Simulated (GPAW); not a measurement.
# SnS (Cmmm) in GPAW: reference runs

How does SnS come out in PBE? The cell is run as given.

Program: GPAW 26.7.0. These are calculated values, not measurements. Logs are shortened: lines on timing, memory, paths and dates and some standing lists are left out, and cuts for length are marked. The log counts tension as positive stress, the text compression.

## (1) The structure

Symmetry: Cmmm, No. 65, orthorhombic system. Conventional cell: a = 4.570 Å, b = 5.519 Å, c = 3.614 Å, α = 90.00°, β = 90.00°, γ = 90.00°. Sn (site symmetry mmm) is surrounded by 8 S at 2.91 to 3.30 Å. S (site symmetry mmm) has 8 Sn at 2.91 to 3.30 Å as nearest neighbours.

The cell was built by a generator and needn't be a form met in nature.

## (2) Single point, PBE

Contents of run.py:

```python
from ase import Atoms
from ase.dft.bandgap import bandgap
from ase.io import write
from ase.units import Bohr, GPa
from gpaw import GPAW, PW
from gpaw.elf import elf_from_dft_calculation

atoms = Atoms(['Sn', 'S'],
              cell=[[2.28523, -2.75952, 0.0],
                    [2.28523, 2.75952, 0.0],
                    [0.0, 0.0, 3.61376]],
              scaled_positions=[[0.0, 0.0, 0.0],
                                [0.5, 0.5, 0.5]],
              pbc=True)

calc = GPAW(mode=PW(600),
            xc='PBE',
            kpts={'size': (8, 8, 7), 'gamma': True},
            occupations={'name': 'fermi-dirac', 'width': 0.05},
            nbands=19,
            convergence={'density': 1e-05, 'energy': 1e-05},
            maxiter=150,
            txt='gpaw.txt')
atoms.calc = calc
energy = atoms.get_potential_energy()
forces = atoms.get_forces()
stress = atoms.get_stress()
calc.write('gs.gpw')
write('result.traj', atoms)
print(f'Energy: {energy:.6f} eV')
print('Forces (eV/A):')
print(forces.round(4))
print('Stress (GPa):', (stress / GPa).round(3))
print('Fermi level:', round(calc.get_fermi_level(), 4), 'eV')
print(f'Gap: {bandgap(calc)[0]:.4f} eV, direct: {bandgap(calc, direct=True)[0]:.4f} eV')

# fields on the real-space grid
write('density.cube', atoms, data=calc.get_pseudo_density() * Bohr**3)
write('potential.cube', atoms, data=calc.get_electrostatic_potential())
write('elf.cube', atoms, data=elf_from_dft_calculation(calc).data)
```

Potentials or basis: GPAW PAW data sets (gpaw-data 1.2.1), pw.

The run is started by

```console
$ OMP_NUM_THREADS=1 python run.py
```

gpaw.txt:

```text
__  _  _
 | _ |_)|_||  |
 |__||  | ||/\| - 26.7.0

Input parameters:
  mode=PW(ecut=600.0),
  convergence={'density': 1e-05, 'energy': 1e-05},
  kpts=MonkhorstPack(size=(8, 8, 7), gamma=True),
  maxiter=150,
  nbands=19,
  occupations=Occupations(name='fermi-dirac', width=0.05),
  xc=XC(name='PBE')

Diagonalizing LCAO Hamiltonian
Converting LCAO to pw mode

            S

       Sn

Atoms  # Å, Bohr magnetons
|   | symbol |        x |        y |        z |    initial magnetic moments |
|---|--------|----------|----------|----------|-----------------------------|
| 0 |     Sn | 0.000000 | 0.000000 | 0.000000 | ( 0.0000,  0.0000,  0.0000) |
| 1 |      S | 2.285230 | 0.000000 | 1.806880 | ( 0.0000,  0.0000,  0.0000) |

Unit cell  # Å
| periodic |        x |         y |        z |  lengths |     angles |
|----------|----------|-----------|----------|----------|------------|
|      yes | 2.285230 | -2.759520 | 0.000000 | 3.582908 |  90.000000 |
|      yes | 2.285230 |  2.759520 | 0.000000 | 3.582908 |  90.000000 |
|      yes | 0.000000 |  0.000000 | 3.613760 | 3.613760 | 100.741928 |

Number of symmetries: 8
Symmetry operations  # r_c * U_cc + t_c -> r_c
|   | kind |            matrix            |
|---|------|------------------------------|
| 0 |  E   |  1, 0, 0,  0, 1, 0,  0, 0, 1 |
| 1 |  σ   |  1, 0, 0,  0, 1, 0,  0, 0,-1 |
| 2 |  σ   |  0, 1, 0,  1, 0, 0,  0, 0, 1 |
| 3 |  C2  |  0, 1, 0,  1, 0, 0,  0, 0,-1 |
| 4 |  σ   |  0,-1, 0, -1, 0, 0,  0, 0, 1 |
| 5 |  C2  |  0,-1, 0, -1, 0, 0,  0, 0,-1 |
| 6 |  C2  | -1, 0, 0,  0,-1, 0,  0, 0, 1 |
| 7 |  i   | -1, 0, 0,  0,-1, 0,  0, 0,-1 |

BZ-sampling:
  Number of BZ points: 448
  Number of IBZ points: 84

  Monkhorst-Pack size: [8, 8, 7]
  Monkhorst-Pack shift: [0.0625, 0.0625, 0.0]

K-points  # in reciprocal-cell coordinates
|     |                                coordinates |     weight |
|-----|--------------------------------------------|------------|
|   0 | (  0.00000000,   0.00000000,   0.00000000) | 0.00223214 |
|   1 | (  0.00000000,   0.00000000,   0.14285714) | 0.00446429 |
|   2 | (  0.00000000,   0.00000000,   0.28571429) | 0.00446429 |
|   3 | (  0.00000000,   0.00000000,   0.42857143) | 0.00446429 |
|   4 | (  0.12500000,  -0.12500000,   0.00000000) | 0.00446429 |
|   5 | (  0.12500000,  -0.12500000,   0.14285714) | 0.00892857 |
|   6 | (  0.12500000,  -0.12500000,   0.28571429) | 0.00892857 |
|   7 | (  0.12500000,  -0.12500000,   0.42857143) | 0.00892857 |
|   8 | (  0.12500000,   0.00000000,   0.00000000) | 0.00892857 |
|   9 | (  0.12500000,   0.00000000,   0.14285714) | 0.01785714 |
| ... |                                            |            |
|  83 | (  0.50000000,   0.50000000,   0.42857143) | 0.00446429 |

Plane wave coefficients: 1537
Cutoff: 600.0 eV

Spin-components: 1 (collinear spins)
Bands:           19
Projectors:      11
Spin-degeneracy: 2
Datatype:        complex128

Parallelization:
  kpt:    1
  domain: 1
  band:   1

Density:
  Valence electrons: 20.0
  Components: 1
  Grid points: [21 21 21]
  Charge: 0.0  # |e|

Potential:
  Grid points: [21 21 21]

species:
  Sn:
    name:    Tin
    Z:       50.0
    valence: 14
    core:    36
    charge:  0.0  # [|e|]
    compensation charges:
      type: gauss
      rc: 0.38  # [Å]
      lmax: 2
    cutoffs:
      filter: 2.23  # [Å]
      core: 2.35  # [Å]
    projectors
    | kind |    occ | energy [eV] | rcut [Å] |
    |------|--------|-------------|----------|
    |   5s |  2.000 |     -10.538 |    1.201 |
    |   5p |  2.000 |      -3.696 |    1.270 |
    |   4d | 10.000 |     -25.845 |    1.185 |
    |    s |        |      16.674 |    1.201 |
    |    p |        |      23.515 |    1.270 |
    |    d |        |       1.367 |    1.185 |

    Using partial waves for Sn as LCAO basis

  S:
    name:    Sulfur
    Z:       16.0
    valence: 6
    core:    10
    charge:  0.0  # [|e|]
    compensation charges:
      type: gauss
      rc: 0.24  # [Å]
      lmax: 2
    cutoffs:
      filter: 1.77  # [Å]
      core: 1.66  # [Å]
    projectors
    | kind |    occ | energy [eV] | rcut [Å] |
    |------|--------|-------------|----------|
    |   3s |  2.000 |     -17.254 |    0.974 |
    |   3p |  4.000 |      -7.008 |    0.979 |
    |    s |        |       9.957 |    0.974 |
    |    p |        |      20.203 |    0.979 |
    |    d |        |       0.000 |    0.900 |

    Using partial waves for S as LCAO basis

Reference energy: -178868.313205  # eV

eigensolver:
  PPCG
  Converge bands: occupied
  niter=2

density mixing:
  MSR1-Mixer
  Pratt-step length: 0.05
  Maximum mixing coefficient: 0.75
  Old densities: 10
  SVD Regularization: 0.005
  Good broyden scale: 1.0
  Trust region scale: 1.0
  Backstep threshold: 4.0
  History deletion threshold: 6.0
  Fourier metric: weight=20.0, sigma=0.015

occupation numbers:
  Fermi-Dirac:
    width: 0.0500  # eV

poisson solver:
  ecut: 4800.0  # eV

xc functional:
  name: PBE with 2 nearest neighbor stencil

convergence criteria:
- Maximum integral of absolute [dens]ity change: 1e-05 electrons / valence electron
- Maximum [total energy] change in last 3 cyles: 1e-05 eV / valence electron
- Maximum integral of absolute [eigenst]ate change: 4e-08 eV^2 / valence electron
maximum number of iterations: 150

SCF iterations
|iter     | |      energy | eigst |  dens |
|---------|-|-------------|-------|-------|
|iter:   1| |   -8.866995 | -0.13 |       |
|iter:   2| |   -8.760688 | -2.09 | -1.20 |
|iter:   3| |   -8.441569 | -1.90 | -1.25 |
|iter:   4| |   -8.439547 | -3.85 | -1.94 |
|iter:   5| |   -8.439399 | -4.37 | -2.24 |
|iter:   6| |   -8.439412c| -5.91 | -3.19 |
|iter:   7| |   -8.439416c| -6.55 | -3.60 |
|iter:   8| |   -8.439417c| -7.95c| -4.71 |
|iter:   9| |   -8.439417c| -8.25c| -5.22c|

Converged in 9 steps
Energy contributions relative to reference atoms: (reference = -178868.313205)

Energy contributions:
  Kinetic:           9.930251
  Coulomb:         -10.178888
  Zero:              0.088493
  External:          0.000000
  Xc:               -8.276712
  Entropy:          -0.005121
  Spinorbit:         0.000000
  ----------------------------
  Free energy:      -8.441977
  Extrapolated:     -8.439417

dipole moment: (-15.489423, -0.000000, -12.247138)  # |e|*Ang

Fermi level: 6.681
Eigenvalues  # (at kpt = [0.000, 0.000, 0.000])
| band index |      eig [eV] | occ [0-2] |
|------------|---------------|-----------|
|          0 |       -14.940 |     2.000 |
|        ... |               |           |
|          2 |       -14.858 |     2.000 |
|          3 |       -14.842 |     2.000 |
|          4 |       -14.825 |     2.000 |
|          5 |        -6.972 |     2.000 |
|          6 |         1.257 |     2.000 |
|          7 |         3.987 |     2.000 |
|          8 |         4.347 |     2.000 |
|          9 |         5.472 |     2.000 |
|         10 |        11.178 |     0.000 |
|         11 |        11.609 |     0.000 |
|         12 |        11.671 |     0.000 |
|         13 |        12.995 |     0.000 |
|         14 |        13.878 |     0.000 |
|         15 |        16.820 |     0.000 |
|         16 |        18.073 |     0.000 |
|         17 |        19.480 |     0.000 |
|         18 |        21.273 |     0.000 |

No gap
No difference between direct/indirect transitions

Forces  # eV/Ang
|        x |       y |       z |
|----------|---------|---------|
|  0.00000 | 0.00000 | 0.00000 |  # Sn   0
| -0.00000 | 0.00000 | 0.00000 |  # S    1

Stress tensor  # eV/Ang^3
|         x |        y |         z |
|-----------|----------|-----------|
| -0.001887 | 0.000000 |  0.000000 |
|  0.000000 | 0.000528 |  0.000000 |
|  0.000000 | 0.000000 | -0.000604 |

# Writing to gs.gpw (mode='')
```

It took 33 s on 1 thread of Arm Neoverse V2, shared host; peak memory 0.2 GiB.

What came out:

```
Free energy            : -8.4420 eV
Pressure               : 0.1 GPa
Band gap on the k mesh : none (metal or under the smearing width)
```

Levels at points of the mesh, in eV from the Fermi level:
```csv
k point,band 6,band 7,band 8,band 9,band 10,band 11,band 12,band 13,band 14,band 15
"(0.00, 0.00, 0.00)",-13.65,-5.42,-2.69,-2.33,-1.21,4.50,4.93,4.99,6.31,7.20
"(0.50, 0.00, 0.00)",-12.50,-8.42,-1.25,-1.13,-0.16,0.77,3.23,3.44,7.17,8.47
"(0.50, 0.50, 0.00)",-11.94,-5.49,-5.27,-4.76,-1.00,3.21,4.65,5.65,6.04,8.12
```
